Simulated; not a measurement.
Computed with DFT PBE, scalar-relativistic, plane waves, PAW. Settings: cutoff 420 eV, Γ-centred meshes spaced at most about 0.3 Å⁻¹, and about 0.25 Å⁻¹ or finer for metals (2π included), Gaussian smearing. No spin polarisation.

Temperature and zero-point effects are left out.

**Question.** Order these relaxed structures of Ti2TeAs2 by energy, lowest first, with the energy over the lowest of them.
A.

```cif
data_structure
_symmetry_space_group_name_H-M 'P4/mmm'
_symmetry_Int_Tables_number 123
_cell_length_a 4.5574
_cell_length_b 4.5574
_cell_length_c 5.0388
_cell_angle_alpha 90.000
_cell_angle_beta 90.000
_cell_angle_gamma 90.000
_cell_volume 104.66
loop_
_atom_site_label
_atom_site_type_symbol
_atom_site_symmetry_multiplicity
_atom_site_Wyckoff_symbol
_atom_site_fract_x
_atom_site_fract_y
_atom_site_fract_z
_atom_site_occupancy
Ti1 Ti 2 e 0.00000 0.50000 0.50000 1
Te1 Te 1 a 0.00000 0.00000 0.00000 1
As1 As 2 h 0.50000 0.50000 0.24157 1
```

B.

```cif
data_structure
_symmetry_space_group_name_H-M 'P3m1'
_symmetry_Int_Tables_number 156
_cell_length_a 3.6654
_cell_length_b 3.6654
_cell_length_c 9.3262
_cell_angle_alpha 90.000
_cell_angle_beta 90.000
_cell_angle_gamma 120.000
_cell_volume 108.51
loop_
_atom_site_label
_atom_site_type_symbol
_atom_site_symmetry_multiplicity
_atom_site_Wyckoff_symbol
_atom_site_fract_x
_atom_site_fract_y
_atom_site_fract_z
_atom_site_occupancy
Ti1 Ti 1 c 0.66667 0.33333 0.64614 1
Ti2 Ti 1 b 0.33333 0.66667 0.97297 1
Te1 Te 1 a 0.00000 0.00000 0.44896 1
As1 As 1 a 0.00000 0.00000 0.80682 1
As2 As 1 c 0.66667 0.33333 0.12511 1
```

**Answer.** B (0 meV/atom), A (397 meV/atom). Forms: B P3m1; A P4/mmm. Counting As or Te atoms around Ti (for each partner element, those within 1.25 times its shortest distance or 1.15 times the sum of covalent radii, where it is the nearest in units of that sum or under 1.3; a plus sign parts groups by distance over the sum of covalent radii): B has Ti 6; A has Ti 4+4. A holds As–As chains (shortest 2.43 Å); in B the shortest As–As distance is 3.65 Å. Both come from invented guesses. The lowest form computed isn't among them: it has space group R3m (No. 160), 21.0 Å³/atom and lies 83 meV/atom below the best shown.

No dispersion correction is applied, so the spacing and binding between layers, chains or molecules are poorly described (P3m1), and this can change margins and order among such cells. Spin–orbit coupling, which can matter for Te, is left out. Cells relaxed within their symmetry can be saddle points. Some types were kept out of the candidates beforehand, so the set may lack a known form.
